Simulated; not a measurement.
# CsI: the cell at several levels of theory

An exercise on one series of results from a longer session: the logs are not shown, and one member is left open.

The runs shown are made with an electronic-structure code. PAW datasets, plane waves, zero pressure. No spin polarisation and no zero-point or thermal motion; the cell was built from a prototype and may be hypothetical.

**The cell**

Space group Fm-3m (No. 225), cubic; a = 7.836 Å in the conventional setting, 60.15 Å³ an atom. Near Cs stand 6 I at 3.92 Å; near I stand 6 Cs at 3.92 Å.

Coordinates:

```
Cs I
1.0
     0.00000    3.91802    3.91802
     3.91802    0.00000    3.91802
     3.91802    3.91802    0.00000
Cs I
1 1
Direct
  0.00000 0.00000 0.00000
  0.50000 0.50000 0.50000
```

The first run:

File input.yaml:

```yaml
crystal:
  lattice:
    - [0.0, 3.918019, 3.918019]
    - [3.918019, 0.0, 3.918019]
    - [3.918019, 3.918019, 0.0]
  atoms:
    - { symbol: Cs, position: [0.0, 0.0, 0.0] }
    - { symbol: I, position: [0.5, 0.5, 0.5] }
kpoints:
  mp_grid: { grid: [6, 6, 6] }
hamiltonian:
  xc: pbe
scf:
  occupations: { method: fermi_dirac, width: 0.02 }
relax:
  f_tol: 0.005
  cell: {}
```

Among the steps run: Relaxation with PBE; r2SCAN: cell and atoms; PBEsol: cell and atoms; LDA: cell and atoms; HSE06: cell and atoms.

One table of the session follows, with a row left open; its other results are not shown here.

| level | a (Å) | volume (Å³/atom) |
| --- | --- | --- |
| PBE | 7.842 | 60.282 |
| r2SCAN | 7.786 | 59.010 |
| PBEsol | ? | ? |
| LDA | 7.461 | 51.913 |
| HSE06 | 7.817 | 59.697 |

Q: Estimate the row for PBEsol from the others.

**Answer.** a (Å): 7.642; volume (Å³/atom): 55.795. In the column «a (Å)» it lies between LDA (7.461) and r2SCAN (7.786).

The first relaxation changed the volume by +0.2 % from the start. The volume runs from LDA (least) to PBE (most), a spread of 16.1 %, or 5.1 % in length if all axes shared it alike. The meshes differ: PBE 6×6×6, r2SCAN 6×6×6, PBEsol 6×6×6, LDA 6×6×6, HSE06 4×4×4.

Wall times with 2 atoms in the input: PBE relaxation, 3 s; LDA relaxation, 4.7 s; PBEsol relaxation, 5 s; r2SCAN relaxation, 11 s; HSE06 relaxation, 82 s. They ran on 2 threads (processor not recorded). The times give a sense of scale, and aren't a controlled comparison. The program was a development build.
